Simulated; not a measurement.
**Zr started on a Ti site and Zr started on a Ti site, 7.13 Å apart on the ideal sites in rutile TiO2, 72 atoms, charge 0**

All numbers come from an electronic-structure code (PAW, plane waves, no spin–orbit coupling) at the single k point (¼, ¼, ¼) without its symmetry partners. The atoms were relaxed with PBEsol in a fixed cell; other functionals are single points on those atoms unless said otherwise. The valence top and gap of the host come from its small cell on a dense mesh, with the band extrema sought between the mesh points, lined up by the mean potential, PBEsol gap 1.87 eV, HSE06 gap 3.40 eV, r²SCAN gap 2.24 eV.

Cell: a = 9.183 Å, b = 9.183 Å, c = 8.817 Å, α = 90.00°, β = 90.00°, γ = 90.00°.

Nearest atoms after relaxation, from the placed atom (for vacancies from the middle of the vacant sites): O at 2.05 Å, O at 2.05 Å, O at 2.05 Å, O at 2.05 Å, O at 2.05 Å, O at 2.06 Å, Ti at 2.97 Å, Ti at 2.98 Å.

Chemical potentials μ are those of reference phases of the elements at zero temperature by the same functional (the usual solids, diamond for C, grey Sn, and the molecules H2, N2, O2, F2, Cl2, Br2 and S8).

```tsv
functional	E(defect) − E(host) − Σ nμ + q·E_VBM (eV)	monopole (eV)	alignment (eV)	formation energy at E_F = VBM (eV)	moment (μB)	wall time, shared host
PBEsol	-1.13	0.00	0.00	-1.13	0 (no spin)	42 s on NVIDIA H100 (relaxation)
```

Task: Estimate the formation energy and moment that HSE06 gives on these atoms.

Result: -1.21 eV at E_F = VBM, moment 0 (no spin). r²SCAN gives -1.07 eV.

HSE06 one-electron levels near the gap (the ten most localised at most), from the host's valence top:

```
level (eV)  spin  filling  atoms sharing it  element of the atom with most weight
      0.02  both     2.00              49.0                                spread
```

r²SCAN one-electron levels near the gap (the ten most localised at most), from the host's valence top:

| level (eV) | spin | filling | atoms sharing it | element of the atom with most weight |
| --- | --- | --- | --- | --- |
| 0.03 | both | 2.00 | 49.4 | spread |

All elements are taken at their own reference at once; growth conditions shift these energies, within the limits that competing phases set.

The runs had no spin; a d shell or close levels can favour a state with a moment.

One k point and a cell of this size can leave errors of several tenths of an eV in such numbers.
